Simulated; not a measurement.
# BiSe, relaxed from a wurtzite start to space group P6_3/mmc (read at 0.02 Å)

The computed numbers are results of PBEsol, scalar-relativistic (no spin polarisation) in a plane-wave PAW code at 420 eV, 8×8×4 k-mesh, Gaussian smearing of 0.05 eV. The datasets are the program's generated set soft_2.

```cif
data_structure
_symmetry_space_group_name_H-M 'P6_3/mmc'
_symmetry_Int_Tables_number 194
_cell_length_a 5.0957
_cell_length_b 5.0957
_cell_length_c 5.9963
_cell_angle_alpha 90.000
_cell_angle_beta 90.000
_cell_angle_gamma 120.000
_cell_volume 134.84
loop_
_atom_site_label
_atom_site_type_symbol
_atom_site_symmetry_multiplicity
_atom_site_Wyckoff_symbol
_atom_site_fract_x
_atom_site_fract_y
_atom_site_fract_z
_atom_site_occupancy
Bi1 Bi 2 c 0.66667 0.33333 0.75000 1
Se1 Se 2 d 0.66667 0.33333 0.25000 1
```

This is a trial structure; measured cells of the compound in the Crystallography Open Database are in space group Fm-3m (rock salt).

The cell above was scaled in volume, and shape and atoms were relaxed at each volume within its symmetry. Energies are counted from the cell above.

The cell is relaxed to zero pressure at this level.

```tsv
V (Å³/atom)	ΔE (meV/atom)	P (GPa)
32.36	8.5	2.1
33.04	2.0	1.0
33.71	0.0	0.0
34.38	1.9	-0.8
35.06	7.1	-1.6
```

Problem. What do the points give for the equilibrium volume, the bulk modulus and its pressure derivative (third-order Birch–Murnaghan)?

Solution. V0 = 33.71 Å³/atom, B0 = 46 GPa, B0′ isn't fixed: the energies give 6.5, and a fit of the pressures differs by over 0.35.

B0·V0 = 46.0 GPa × 33.71 Å³ = 9.67 eV/atom sets the scale: near the minimum ΔE ≈ ½ B0 V0 x², with x = V/V0 − 1, and a pressure of 0.5 GPa squeezes the volume by about 1 %. At the ends of the curve: x = −4.0 % predicts 7.7 meV/atom and the run gives 8.5; x = +4.0 % predicts 7.8 meV/atom and the run gives 7.1. The curve is steeper than the parabola on the compressed side and flatter on the expanded side: the bulk modulus rises with pressure.

For elements this heavy, spin–orbit coupling would shift levels and gaps; it isn't included here. The run is a metal.

Wall time of the runs with 4 atoms in the input, where recorded: PBEsol fixed-volume relaxation (4 runs), 14 to 21 s each; PBEsol single point, 35 s. They ran on 4 threads (processor not recorded). The times give a sense of scale, and aren't a controlled comparison. The program was a development build.
